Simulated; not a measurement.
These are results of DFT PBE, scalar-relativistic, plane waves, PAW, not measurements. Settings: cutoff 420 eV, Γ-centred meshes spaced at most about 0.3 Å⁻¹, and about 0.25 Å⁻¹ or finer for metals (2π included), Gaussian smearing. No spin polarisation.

All energies are static (0 K, no zero-point motion).

Two relaxed structures of ScTl2PtN3:

A.

Space group P4/mmm (No. 123). a = 3.456 Å, b = 3.456 Å, c = 8.617 Å, α = 90.00°, β = 90.00°, γ = 90.00°
| atom | site | symmetry | x | y | z |
| --- | --- | --- | --- | --- | --- |
| Sc | 1a | 4/mmm | 0.0000 | 0.0000 | 0.0000 |
| Tl | 2h | 4mm | 0.5000 | 0.5000 | 0.2764 |
| Pt | 1b | 4/mmm | 0.0000 | 0.0000 | 0.5000 |
| N | 1c | 4/mmm | 0.5000 | 0.5000 | 0.0000 |
| N | 2g | 4mm | 0.0000 | 0.0000 | 0.2591 |

B.

Space group P3m1 (No. 156). a = 3.300 Å, b = 3.300 Å, c = 11.820 Å, α = 90.00°, β = 90.00°, γ = 120.00°
```csv
atom,site,symmetry,x,y,z
Sc,1a,3m.,0.0000,0.0000,0.3924
Tl,1b,3m.,0.3333,0.6667,0.8539
Tl,1c,3m.,0.6667,0.3333,0.1561
Pt,1b,3m.,0.3333,0.6667,0.5993
N,1b,3m.,0.3333,0.6667,0.3058
N,1c,3m.,0.6667,0.3333,0.5122
N,1a,3m.,0.0000,0.0000,0.6804
```

Task: Which would you expect to be lower, and how large is the difference?

Result: B is lower, by 0.32 eV/atom. A has space group P4/mmm (No. 123), 14.7 Å³/atom and no gap on its mesh; B has space group P3m1 (No. 156), 15.9 Å³/atom and a gap of 0.04 eV. Counting N atoms around Pt, Sc and Tl (those within 1.25 times the shortest such distance or 1.15 times the sum of covalent radii, 1.27 where that leaves under three; a plus sign parts nearer from farther groups; the shortest distance is added where it exceeds 1.18 times the sum of covalent radii; a slash parts the counts of unlike sites), A has Sc 2+4, Tl 5, Pt 2 and B has Sc 3+3, Tl 3 from 2.6 Å/3 from 2.8 Å, Pt 6. In A, Sc has 2 N at 2.23 Å, 4 N at 2.44 Å and 8 Tl at 3.41 Å; around Tl lie 5 N at 2.38–2.45 Å, 4 Pt at 3.11 Å and 4 Sc at 3.41 Å; Pt has 2 N at 2.08 Å; N on a site of symmetry 4/mmm has 2 Tl at 2.38 Å and 4 Sc at 2.44 Å; 1 more site not described. In B, Sc has 3 N at 2.16 Å, 3 N at 2.37 Å, 3 Pt at 3.10 Å, 6 Sc at 3.30 Å and 3 Tl at 3.38 Å; Tl on its first site is surrounded by 3 N at 2.80 Å, 1 Pt at 3.01 Å and 6 Tl at 3.30 Å; around Pt lie 6 N at 2.13–2.17 Å, 1 Tl at 3.01 Å and 3 Sc at 3.10 Å; around N on its first site lie 3 Sc at 2.16 Å and 3 Tl at 2.60 Å; 3 more sites not described. Both come from invented guesses.

No dispersion correction is applied, so the spacing and binding between layers, chains or molecules are poorly described (P3m1), and this can change margins and order among such cells. These runs have no spin–orbit coupling, which can matter for Pt and Tl. Cells relaxed within their symmetry can be saddle points.
